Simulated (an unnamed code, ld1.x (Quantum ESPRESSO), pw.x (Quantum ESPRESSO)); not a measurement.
# Equation-of-state test of one TM potential (Ca)

- Element: calcium
- Generator: ld1.x (Quantum ESPRESSO) 7.5
- Type: norm-conserving Troullier–Martins (Kleinman–Bylander form)
- Functional: PBE
- Relativity: scalar-relativistic
- Frozen core: [Ar]
- Valence charge: 2
- Reference configuration: 3d0 4s1 4p1
- Partial waves: 4s (bound): rc 3.15 bohr; 4p (bound): rc 4.05 bohr; 3d (bound, empty): rc 2.40 bohr
- Local potential: all-electron potential smoothed inside 3.30 bohr (lloc = -2)
- Core correction: Bessel-smoothed model core inside 1.25 bohr

Atomic tests: cutoffs needed: 6 Ry and 8 Ry (the cutoffs (Ry, on a coarse ladder) from which the occupation-weighted sum of valence levels, in a spherical-Bessel basis at the reference potential, stays within 10 and 1 mRy of its value at 400 Ry) The cutoffs count occupied waves only; the empty 3d level needs 35 Ry at the loose tolerance.; ghost test: no extra level below or beside the all-electron valence levels (s, p, d, f tested) (spherical-Bessel basis up to 400 Ry, 20 bohr box); largest excitation error: -243 meV (all-electron minus pseudo) for 3d1 4s0 4p0, out of 7 test configurations.

Crystal test: sc Ca in pw.x 7.5, no spin, 9³ k-points, Fermi–Dirac smearing 0.01 Ry, cutoffs 50/200 Ry. The reference is all-electron LAPW (unnamed code) with the same functional, mesh and smearing; V0 and B0 come from Birch–Murnaghan fits to the pressures at five volumes. Errors are pseudo minus all-electron; Δ is the rms difference of the E(V) curves that follow from these fits, minima aligned, over ±6 % about the mean V0. Mesh and smearing are coarse, so the numbers serve the comparison and aren't converged zero-temperature values; the lattice is a test structure that the element need not adopt.

All-electron: a0 = 3.537 Å (V0 = 44.24 Å³/atom), B0 = 10.4 GPa.

Q: How far does the potential miss the all-electron equation of state?

A: mean pressure error (GPa): +0.39; a0 (Å): 3.577; a0 error (%): +1.14; B0 error (%): +2.9; Δ (meV/atom): 3.6. The largest radius (4.05 bohr) exceeds half the bond length (3.34 bohr), so the spheres overlap, which is one possible source of error among others. This is a poor potential for the solid.

| V (Å³/atom) | P all-electron (GPa) | P pseudo (GPa) |
| --- | --- | --- |
| 42.077 | 0.56 | 1.03 |
| 43.185 | 0.26 | 0.68 |
| 44.292 | -0.01 | 0.37 |
| 45.399 | -0.26 | 0.09 |
| 46.507 | -0.48 | -0.17 |

Q: At the middle volume, how do free energy and pressure move when the wave cutoff is lowered (ecutrho kept at four times it)?

A:

```json
{"cutoff (Ry)": "22", "shift of F (meV/atom)": "+195.5", "shift of P (GPa)": "-0.90"}
{"cutoff (Ry)": "30", "shift of F (meV/atom)": "+28.5", "shift of P (GPa)": "-0.49"}
{"cutoff (Ry)": "40", "shift of F (meV/atom)": "+0.5", "shift of P (GPa)": "-0.02"}
```

The run at the middle volume (35 k-points, 7 iterations) took about 3.3 s on one core of a shared host (Neoverse-V1, 32 threads, 247 GiB, load 11).
